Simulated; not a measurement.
**What DFT gives for HgPd**

```
Hg Pd
1.0
     2.90936    0.00000    0.00000
     0.00000    2.90936    0.00000
     0.00000    0.00000    3.74565
Hg Pd
1 1
Direct
  0.00000 0.00000 0.00000
  0.50000 0.50000 0.50000
```

Method: PBE, spin-orbit coupling; PAW, plane waves to 420 eV, 10×10×8 Γ-centred mesh, fermi-dirac occupations (width 0.1 eV), atoms fixed.

The state carries no moments; the state need not be the lowest.

(1) What is the formation energy?

(2) Give the Bader charges.

(3) Is the cell too large or too small?

(4) What happens at the Fermi level?

(5) Are the atoms at rest?

Origin: a known structure type with other elements, at an estimated volume, so it need not be a known compound. Caveats: atoms or cell far from equilibrium.

Results:

(1) -0.10 eV an atom against the elements' usual phases (free molecules for gases, crystals otherwise, with no correction for O₂ or N₂), so it is bound against them; other compounds may still compete. Relaxing would lower it.

(2) Bader charges in e: Hg +0.08, Pd -0.08. In the mean Hg gives up most and Pd takes most.

(3) The pressure is 20.1 GPa (compression positive), so with the atoms held at these fractions the cell would first expand. The principal stresses 18.8, 20.8, 20.8 GPa differ, so its shape would change too.

(4) It is a metal, with about 0.35 states/eV a cell as the mean within 0.25 eV of the Fermi level.

(5) The forces vanish by the symmetry of the sites.

Time and hardware: the run behind this (2 atoms in its input) took 13 s of wall time on 2 threads (processor not recorded). The program was a development build.
